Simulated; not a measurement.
**Pt (square sheet): how the settings move a single-point run**

Question: which choices in the input matter for Pt (square sheet)?

Method: reference: DFT, PBE, all-electron LAPW, non-relativistic.

## 1. Starting point

The structure is tetragonal, space group P4/mmm (No. 123). Conventional cell: a = 2.522 Å, b = 2.522 Å, c = 16.000 Å, α = 90.00°, β = 90.00°, γ = 90.00°. Pt (site symmetry 4/mmm) is surrounded by 4 Pt at 2.52 Å.

Coordinates:

```
CELL_PARAMETERS angstrom
2.52183 0.00000 0.00000
0.00000 2.52183 0.00000
0.00000 0.00000 16.00000
ATOMIC_POSITIONS crystal
Pt 0.00000 0.00000 0.50000
```

## 2. Baseline

input.yaml reads:

```yaml
crystal:
  lattice:
    - [2.5218313502, 0.0, 0.0]
    - [0.0, 2.5218313502, 0.0]
    - [0.0, 0.0, 16.0]
  atoms:
    - { symbol: Pt, position: [0.0, 0.0, 0.5] }
kpoints:
  mp_grid: { grid: [14, 14, 1] }
  band_path:
    path:
      - [0.0, 0.0, 0.0]
      - [0.0, 0.5, 0.0]
      - [0.5, 0.5, 0.0]
      - [0.0, 0.0, 0.0]
      - [0.0, 0.0, 0.5]
      - [0.0, 0.5, 0.5]
      - [0.5, 0.5, 0.5]
      - [0.0, 0.0, 0.5]
      - [0.0, 0.5, 0.0]
    npoints: 8
scf:
  occupations: { method: fermi_dirac, width: 0.02 }
hamiltonian:
  xc: pbe
  pseudopotentials:
    kind: all_electron
    lapw: { basis_error: 0.001 }
    relativity: none
output:
  forces: true
  stress: true
  eigenvalues: true
efield:
  axis: 3
  amplitude: 0
  dipole_correction: true
```

Command:

```console
$ dft run input.yaml --threads 2 --pin off --max-ram 4096MiB --backend cpu --events-out ev --progress --plain --runs-dir out
```

## 3. Changing settings: mixing.algorithm anderson, mixing.beta 0.5

input.yaml, as its differences from that of step 2:

```diff
@@ -23,2 +23,3 @@
   occupations: { method: fermi_dirac, width: 0.02 }
+  mixing: { algorithm: anderson, beta: 0.5 }
 hamiltonian:
```

**Question.** What will these runs give? Wanted: for each run, ending; energy change; gap; force.

The runs gave:

| run | ending | energy change | gap (eV) | force (eV/Å) | cycles | time |
| --- | --- | --- | --- | --- | --- | --- |
| reference | converged | 0 | 0.00 | 0.00 | 8 | 86 s |
| 1: mixing.algorithm anderson, mixing.beta 0.5 | converged | 0.0 meV/atom | 0.00 | 0.00 | 8 | 67 s |

Residual by cycle in the longest SCF loop of each run; runs are numbered as in the table. The quantity is the density residual dr2, in eV.

| cycle | reference | run 1 |
| --- | --- | --- |
| 1 | 0.0319 | 0.0319 |
| 2 | 0.017 | 0.0121 |
| 3 | 0.0015 | 0.00387 |
| 4 | 1.6e-4 | 4.6e-4 |
| 5 | 1.4e-5 | 8.4e-5 |
| 6 | 1.1e-6 | 2.8e-6 |
| 7 | 2.0e-7 | 4.9e-7 |
| 8 | 1.4e-8 | 2.3e-8 |

Energy and cycle count are those of the reference, so the change (mixing) left the result and the number of cycles as they were.

Of two timed runs behind this, the shorter took 67 s of wall time and the longer 86 s, on 2 threads of Intel Xeon at 2.5 GHz (Skylake/Cascade Lake). The hosts were shared with other jobs. The program was a development build.
